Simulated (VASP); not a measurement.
# GaP (P4/mmm) in VASP: single point with PBE

Aim: the single point of GaP with PBE.

All numbers are computed with VASP 6.6.1; they aren't measurements. Logs are shortened: lines on timing, memory, paths and dates and some standing lists are left out, and cuts for length are marked.

**1. The cell of the first run**

The structure is tetragonal, space group P4/mmm (No. 123). Conventional cell: a = 3.457 Å, b = 3.457 Å, c = 2.803 Å, α = 90.00°, β = 90.00°, γ = 90.00°. Ga (site symmetry 4/mmm) is surrounded by 2 Ga at 2.80 Å and 8 P at 2.82 Å. Around P (site symmetry 4/mmm) lie 2 P at 2.80 Å and 8 Ga at 2.82 Å.

The cell was built by a generator and needn't be a form met in nature.

**2. Single point, PBE (species swapped into the MnNi type (P4/mmm, No. 123))**

Contents of INCAR:

```
SYSTEM = GaP
PREC = Accurate ; ENCUT = 520
EDIFF = 1E-6 ; ISMEAR = 0
SIGMA = 0.1 ; LREAL = .False.
LASPH = .True. ; NELM = 100
ALGO = Fast ; ISIF = 2
LWAVE = .False. ; LCHARG = .True.
GGA = PE ; LELF = .True.
LVHAR = .True. ; NBANDS = 16
```

Contents of KPOINTS:

```
Automatic mesh
0
Gamma
  18 18 18
  0 0 0
```

Contents of POSCAR:

```
GaP
1.0
    3.4566596686      0.0000000000      0.0000000000
    0.0000000000      3.4566596686      0.0000000000
    0.0000000000      0.0000000000      2.8025580191
Ga P
1 1
Direct
    0.0000000000      0.0000000000      0.0000000000
    0.5000000000      0.5000000000      0.5000000000
```

Potentials or basis: VASP PAW PBE potentials, release 64 (Ga_d, P).

Command:

```
> cat potpaw_PBE.64/Ga_d/POTCAR potpaw_PBE.64/P/POTCAR > POTCAR
> mpirun -np 1 vasp_std > vasp.out
```

OUTCAR:

```text
SYSTEM = GaP
   PREC = Accurate
   ENCUT = 520
   EDIFF = 1E-6
   ISMEAR = 0
   LREAL = .False.
   LASPH = .True.
   NELM = 100
   ISIF = 2
   GGA = PE

 ion  position               nearest neighbor table
   1  0.000  0.000  0.000-   2 2.82   2 2.82   2 2.82   2 2.82   2 2.82   2 2.82   2 2.82   2 2.82

   2  0.500  0.500  0.500-   1 2.82   1 2.82   1 2.82   1 2.82   1 2.82   1 2.82   1 2.82   1 2.82

  LATTYP: Found a simple tetragonal cell.
 ALAT       =     3.4566596686
 C/A-ratio  =     0.8107705958

  Lattice vectors:

 A1 = (   3.4566596686,   0.0000000000,   0.0000000000)
 A2 = (   0.0000000000,   3.4566596686,   0.0000000000)
 A3 = (   0.0000000000,   0.0000000000,   2.8025580191)

Analysis of symmetry for initial positions (statically):
=====================================================================
 Subroutine PRICEL returns:
 Original cell was already a primitive cell.

 Routine SETGRP: Setting up the symmetry group for a
 simple tetragonal supercell.

 Subroutine GETGRP returns: Found 16 space group operations
 (whereof 16 operations were pure point group operations)
 out of a pool of 16 trial point group operations.

The static configuration has the point symmetry D_4h.

Analysis of symmetry for dynamics (positions and initial velocities):
=====================================================================
 Subroutine PRICEL returns:
 Original cell was already a primitive cell.

 Routine SETGRP: Setting up the symmetry group for a
 simple tetragonal supercell.

 Subroutine GETGRP returns: Found 16 space group operations
 (whereof 16 operations were pure point group operations)
 out of a pool of 16 trial point group operations.

The dynamic configuration has the point symmetry D_4h.

 Subroutine INISYM returns: Found 16 space group operations
 (whereof 16 operations are pure point group operations),
 and found     1 'primitive' translations

----------------------------------------------------------------------------------------

                                     Primitive cell

  volume of cell :      33.4864

  direct lattice vectors                    reciprocal lattice vectors
     3.456659669  0.000000000  0.000000000     0.289296632  0.000000000  0.000000000
     0.000000000  3.456659669  0.000000000     0.000000000  0.289296632  0.000000000
     0.000000000  0.000000000  2.802558019     0.000000000  0.000000000  0.356816877

  length of vectors
     3.456659669  3.456659669  2.802558019     0.289296632  0.289296632  0.356816877

  position of ions in fractional coordinates (direct lattice)
     0.000000000  0.000000000  0.000000000
     0.500000000  0.500000000  0.500000000

  ion indices of the primitive-cell ions
   primitive index   ion index
                 1           1
                 2           2

----------------------------------------------------------------------------------------

 KPOINTS: Automatic mesh

Automatic generation of k-mesh.
 Grid dimensions read from file:
 generate k-points for:   18   18   18

 Generating k-lattice:

  Cartesian coordinates                     Fractional coordinates (reciprocal lattice)
     0.016072035  0.000000000  0.000000000     0.055555556  0.000000000  0.000000000
     0.000000000  0.016072035  0.000000000     0.000000000  0.055555556  0.000000000
     0.000000000  0.000000000  0.019823160     0.000000000  0.000000000  0.055555556

  Length of vectors
     0.016072035  0.016072035  0.019823160

  Shift w.r.t. Gamma in fractional coordinates (k-lattice)
     0.000000000  0.000000000  0.000000000

 Subroutine IBZKPT returns following result:
 ===========================================

 Found    550 irreducible k-points:

 Following reciprocal coordinates:
            Coordinates               Weight
  0.000000  0.000000  0.000000      1.000000
  0.055556  0.000000  0.000000      4.000000
  0.111111  0.000000  0.000000      4.000000
  0.166667  0.000000  0.000000      4.000000
  0.222222  0.000000  0.000000      4.000000
  0.277778  0.000000  0.000000      4.000000
[... 16 lines left out ...]
  0.277778  0.111111  0.000000      8.000000
  0.333333  0.111111  0.000000      8.000000
 [... further k-points ...]
   k-points           NKPTS =    550   k-points in BZ     NKDIM =    550   number of bands    NBANDS=     16
   number of dos      NEDOS =    301   number of ions     NIONS =      2
   total plane-waves  NPLWV =  18816
   dimension x,y,z NGX =    28 NGY =   28 NGZ =   24
   dimension x,y,z NGXF=    56 NGYF=   56 NGZF=   48
   ions per type =               1   1
   NGX,Y,Z   is equivalent  to a cutoff of  13.47, 13.47, 14.24 a.u.
   NGXF,Y,Z  is equivalent  to a cutoff of  26.93, 26.93, 28.47 a.u.
 SYSTEM =  GaP
   PREC   = accura    normal or accurate (medium, high low for compatibility)
   ISTART =      0    job   : 0-new  1-cont  2-samecut
   ICHARG =      2    charge: 1-file 2-atom 10-const
   ISPIN  =      1    spin polarized calculation?
   LNONCOLLINEAR =      F non collinear calculations
   LSORBIT =      F    spin-orbit coupling
   LASPH  =      T    aspherical Exc in radial PAW
   ENCUT  =  520.0 eV  38.22 Ry    6.18 a.u.   6.43  6.43  5.21*2*pi/ulx,y,z
   NELM   =    100;   NELMIN=  2; NELMDL= -5     # of ELM steps
   EDIFF  = 0.1E-05   stopping-criterion for ELM
   LREAL  =      F    real-space projection
   EDIFFG = 0.1E-04   stopping-criterion for IOM
   NSW    =      0    number of steps for IOM
   IBRION =     -1    ionic relax: 0-MD 1-quasi-New 2-CG
   NFREE  =      0    steps in history (QN), initial steepest desc. (CG)
   ISIF   =      2    stress and relaxation
   ISYM   =      2    0-nonsym 1-usesym 2-fastsym
   POTIM  = 0.5000    time-step for ionic-motion
   TEBEG  =    0.0;   TEEND  =   0.0 temperature during run
   PSTRESS=    0.0 pullay stress
   NELECT =      18.0000    total number of electrons
   NUPDOWN=      -1.0000    fix difference up-down
   EMIN   =  10.00;   EMAX   =-10.00  energy-range for DOS
   EFERMI =   0.00;   METHOD = LEGACY
   ISMEAR =     0;   SIGMA  =   0.10  broadening in eV -4-tet -1-fermi 0-gaus
   EFERMI_NEDOS =   21; number of points for ismear=-14 and -15
   IALGO  =     68    algorithm
   IMIX   =      4    mixing-type and parameters
     AMIX     =   0.40;   BMIX     =  1.00
     AMIX_MAG =   1.60;   BMIX_MAG =  1.00
  volume/ion in A,a.u.               =      16.74       112.99
  Fermi-wavevector in a.u.,A,eV,Ry     =   1.331097  2.515409 24.107065  1.771819
  Thomas-Fermi vector in A             =   2.460134
   LORBIT       =      0    0 simple, 1 ext, 2 COOP (PROOUT), +10 PAW based schemes
   GGA     = PE    functional components
   LHFCALC =     F    Hartree Fock is set to
   AEXX    =    0.0000 exact exchange contribution
   IVDW    =     0    specifies the selected vdW correction
   LEPSILON=     F    determine dielectric tensor
   LRPA    =     F    only Hartree local field effects (RPA)
 non-spin polarized calculation
 RMM-DIIS sequential band-by-band and
 Gauss-broadening in eV      SIGMA  =   0.10
  energy-cutoff  :      520.00
  volume of cell :       33.49
 maximum number of plane-waves:       923
 NGX is ok and might be reduce to    28
   NGX = 13   NGY = 13   NGZ = 11

 number of electron      17.9999989 magnetization

 Free energy of the ion-electron system (eV)
  ---------------------------------------------------
  ext. energy  EPLUGINS =         0.00000000
  ---------------------------------------------------
  free energy    TOTEN  =        -7.67152934 eV

  energy without entropy =       -7.66718051  energy(sigma->0) =       -7.66935492

 E-fermi :   7.1728     XC(G=0): -11.2131

 val. band max:        7.1725812035   @ k =   0.2222   0.1111   0.4444
 cond. band min:       7.1750566355   @ k =   0.1111   0.1111   0.4444
 fundamental gap:      0.0024754321
 Fermi energy:         7.1728403487

 k-point     1 :       0.0000    0.0000    0.0000
  band No.  band energies     occupation
      1      -7.8810      2.00000
      2      -7.7160      2.00000
      3      -7.6423      2.00000
      4      -7.5792      2.00000
      5      -7.5792      2.00000
      6      -6.5662      2.00000
[... 8 lines left out ...]
     15      18.4380      0.00000
     16      19.7339      0.00000

 k-point     2 :       0.0556    0.0000    0.0000
  band No.  band energies     occupation
      1      -7.8805      2.00000
      2      -7.7144      2.00000
      3      -7.6436      2.00000
      4      -7.5798      2.00000
      5      -7.5791      2.00000
      6      -6.5326      2.00000
[... 8 lines left out ...]
     15      18.9556      0.00000
     16      19.5570      0.00000

 k-point     3 :       0.1111    0.0000    0.0000
  band No.  band energies     occupation
      1      -7.8789      2.00000
      2      -7.7097      2.00000
      3      -7.6474      2.00000
      4      -7.5816      2.00000
      5      -7.5789      2.00000
      6      -6.4324      2.00000
[... 8 lines left out ...]
     15      19.1060      0.00000
     16      19.9622      0.00000

 k-point     4 :       0.1667    0.0000    0.0000
  band No.  band energies     occupation
      1      -7.8766      2.00000
      2      -7.7026      2.00000
      3      -7.6533      2.00000
      4      -7.5844      2.00000
      5      -7.5785      2.00000
      6      -6.2671      2.00000
[... 8 lines left out ...]
     15      18.5164      0.00000
     16      21.0976      0.00000
[... 324 lines left out ...]
 k-point    22 :       0.2222    0.1111    0.0000
  band No.  band energies     occupation
      1      -7.8722      2.00000
      2      -7.6866      2.00000
      3      -7.6751      2.00000
      4      -7.5874      2.00000
      5      -7.5805      2.00000
      6      -5.8992      2.00000
[... 8 lines left out ...]
     15      17.8403      0.00000
     16      21.1958      0.00000

 k-point    23 :       0.2778    0.1111    0.0000
  band No.  band energies     occupation
      1      -7.8697      2.00000
      2      -7.6857      2.00000
      3      -7.6769      2.00000
      4      -7.5910      2.00000
      5      -7.5800      2.00000
      6      -5.6165      2.00000
[... 8 lines left out ...]
     15      17.3142      0.00000
     16      20.9520      0.00000

 k-point    24 :       0.3333    0.1111    0.0000
  band No.  band energies     occupation
      1      -7.8674      2.00000
      2      -7.6951      2.00000
      3      -7.6681      2.00000
      4      -7.5944      2.00000
      5      -7.5796      2.00000
      6      -5.2947      2.00000
[... 8 lines left out ...]
     15      17.0156      0.00000
     16      20.4559      0.00000

 [... further k-points ...]
[... 5 lines left out ...]
  --------------------------------------------------------------------------------------
  -------------------------------------------------------------------------------------
  Total        0.0067809      0.0067809      0.0051937      0.0000000      0.0000000      0.0000000
  in kB        0.3244364      0.3244364      0.2484981      0.0000000      0.0000000      0.0000000
  external PRESSURE =       0.2991236 kB  Pullay stress =       0.0000000 kB

 VOLUME and BASIS-vectors are now :
 -----------------------------------------------------------------------------
  energy-cutoff  :      520.00
  volume of cell :       33.49
      direct lattice vectors                 reciprocal lattice vectors
     3.456659669  0.000000000  0.000000000     0.289296632  0.000000000  0.000000000
     0.000000000  3.456659669  0.000000000     0.000000000  0.289296632  0.000000000
     0.000000000  0.000000000  2.802558019     0.000000000  0.000000000  0.356816877

 POSITION                                       TOTAL-FORCE (eV/Angst)
 -----------------------------------------------------------------------------------
      0.00000      0.00000      0.00000         0.000000      0.000000      0.000000
      1.72833      1.72833      1.40128         0.000000      0.000000      0.000000
 -----------------------------------------------------------------------------------
    total drift:                               -0.000000     -0.000000     -0.000000

  FREE ENERGIE OF THE ION-ELECTRON SYSTEM (eV)
  ---------------------------------------------------
  free  energy   TOTEN  =        -7.6715293394 eV

  energy  without entropy=       -7.6671805094  energy(sigma->0) =       -7.66935492
```

Run time: 2.3 min. Hardware: 1 thread of Intel Xeon Platinum 8488C (Sapphire Rapids), shared host; peak memory 0.38 GiB.

Results:

```
Free energy            : -7.6715 eV
Pressure               : 0.0 GPa
Band gap on the k mesh : none (metal or under the smearing width)
```
